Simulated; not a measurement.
The calculation used DFT PBE, scalar-relativistic, plane waves, PAW. All cells share a 420 eV cutoff and Γ-centred k meshes spaced about 0.3 Å⁻¹ or finer (0.25 for metals, 2π included). No spin polarisation.

Temperature and zero-point effects are left out.

Two relaxed structures of Zr2Pb3C3:

1.

```cif
data_structure
_symmetry_space_group_name_H-M 'P4/mmm'
_symmetry_Int_Tables_number 123
_cell_length_a 5.4252
_cell_length_b 5.4252
_cell_length_c 5.9688
_cell_angle_alpha 90.000
_cell_angle_beta 90.000
_cell_angle_gamma 90.000
_cell_volume 175.68
loop_
_atom_site_label
_atom_site_type_symbol
_atom_site_symmetry_multiplicity
_atom_site_Wyckoff_symbol
_atom_site_fract_x
_atom_site_fract_y
_atom_site_fract_z
_atom_site_occupancy
Zr1 Zr 2 f 0.00000 0.50000 0.00000 1
Pb1 Pb 2 e 0.00000 0.50000 0.50000 1
Pb2 Pb 1 a 0.00000 0.00000 0.00000 1
C1 C 2 h 0.50000 0.50000 0.77463 1
C2 C 1 c 0.50000 0.50000 0.00000 1
```

2.

```cif
data_structure
_symmetry_space_group_name_H-M 'P6/mmm'
_symmetry_Int_Tables_number 191
_cell_length_a 7.5131
_cell_length_b 7.5131
_cell_length_c 3.9391
_cell_angle_alpha 90.000
_cell_angle_beta 90.000
_cell_angle_gamma 120.000
_cell_volume 192.56
loop_
_atom_site_label
_atom_site_type_symbol
_atom_site_symmetry_multiplicity
_atom_site_Wyckoff_symbol
_atom_site_fract_x
_atom_site_fract_y
_atom_site_fract_z
_atom_site_occupancy
Zr1 Zr 2 c 0.33333 0.66667 0.00000 1
Pb1 Pb 3 g 0.50000 0.00000 0.50000 1
C1 C 1 b 0.00000 0.00000 0.50000 1
C2 C 2 e 0.00000 0.00000 0.16697 1
```

Question: Which is lower in energy, and by how much?

Answer: Cell 2 is lower, by 261 meV/atom. Cell 1 has space group P4/mmm (No. 123), 22.0 Å³/atom and no gap on its mesh; cell 2 has space group P6/mmm (No. 191), 24.1 Å³/atom and no gap. Counting C atoms around Pb and Zr (those within 1.25 times the shortest such distance or 1.15 times the sum of covalent radii; a plus sign parts nearer from farther groups; the shortest distance is added where it is long for a bond; a slash parts the counts of unlike sites), cell 1 has Zr 2+4, Pb 4 from 3.2 Å/12 from 3.8 Å and cell 2 has Zr 12+6 from 4.4 Å, Pb 6+4 from 3.8 Å. Cell 1 holds C–C units of three or more atoms (shortest 1.35 Å); cell 2 holds C–C chains (shortest 1.31 Å). The lower one is the more open, so pressure narrows the difference. Even the lower one lies +0.57 eV/atom against the reference forms of the elements (uncorrected), so neither is stable at this level. Both come from trial cells of a structure search, whose lowest cell (P1, 21.7 Å³/atom) lies 278 meV/atom below the lower of the two.

These runs have no spin–orbit coupling, which can matter for Pb. Trial moments fell under 0.15 μB along the way in P4/mmm and P6/mmm; another start might hold them. Cells relaxed within their symmetry can be saddle points. Some types were kept out of the candidates beforehand, so the set may lack a known form.

Wall time of the runs with 8 atoms in the input, where recorded: PBE single point (2 runs), 19 to 25 s each; PBE cell relaxation (3 runs), 82 s to 5.9 min each. They ran on one thread of Intel Xeon Platinum 8488C (Sapphire Rapids). Launch command: `dft run input.yaml --threads 1 --pin off --max-ram 2560MiB --backend cpu --events-out ev --progress --plain --runs-dir out`. The times give a sense of scale, and aren't a controlled comparison. The hosts were shared with other jobs. The program was a development build.
